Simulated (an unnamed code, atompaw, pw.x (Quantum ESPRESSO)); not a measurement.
## pw.x on bcc Ta: one setting changed

Potential: PAW, atompaw 4.2.0.5, PBE; core [Kr] 4d10 4f14, reference 5s2 5p6 5d3 6s2 6p0; waves: 5s (bound): rc 1.65 bohr; 6s (bound): rc 1.16 bohr; 5p (bound): rc 2.10 bohr; 6p (bound, empty): rc 2.30 bohr; 5d (bound): rc 2.30 bohr; 5d channel at 4.3 Ry: rc 2.30 bohr; local part: bessel scheme, radius 1.90 bohr; core correction: smooth core density matched at 2.30 bohr; augmentation: besselshape compensation charge, radius 2.05 bohr; PAW radius 2.30 bohr; waves and projectors: custom rrkj vanderbiltortho.

The reference run (k-mesh 14³, cutoffs 50/500 Ry, Fermi–Dirac 0.01 Ry, mixing_beta 0.4, conv_thr 1e-9, no spin) gives 0.69 GPa at 18.192 Å³/atom, where all-electron LAPW gives 1.22 GPa. This run, with its own iteration cap, changes smearing to fermi, a wrong or extreme entry chosen on purpose.

```
&control
  calculation='scf', prefix='x', pseudo_dir='./', outdir='./tmp', tstress=.true., disk_io='none'
/
&system
  ibrav=0, nat=1, ntyp=1, ecutwfc=50, ecutrho=500, nbnd=14,
  occupations='smearing', smearing='fermi', degauss=0.01
/
&electrons
  conv_thr=1e-09, mixing_beta=0.4, electron_maxstep=70
/
ATOMIC_SPECIES
Ta 1.0 Ta.UPF
CELL_PARAMETERS angstrom
  -1.65681297 1.65681297 1.65681297
  1.65681297 -1.65681297 1.65681297
  1.65681297 1.65681297 -1.65681297
ATOMIC_POSITIONS crystal
Ta 0.0000 0.0000 0.0000
K_POINTS automatic
14 14 14 0 0 0
```

```bash
pw.x < Ta.scf.in > Ta.scf.out
```

**Question.** How does the run end?

**Answer.** It stops with "set_occupations: smearing fermi unknown".

```
Error in routine  set_occupations (1):
      smearing fermi unknown
```

The run took about 0.5 s on one core of a shared host (Intel(R) Xeon(R) 6975P-C, 192 threads, 378 GiB, load 43).

The version of Quantum ESPRESSO was 7.5.
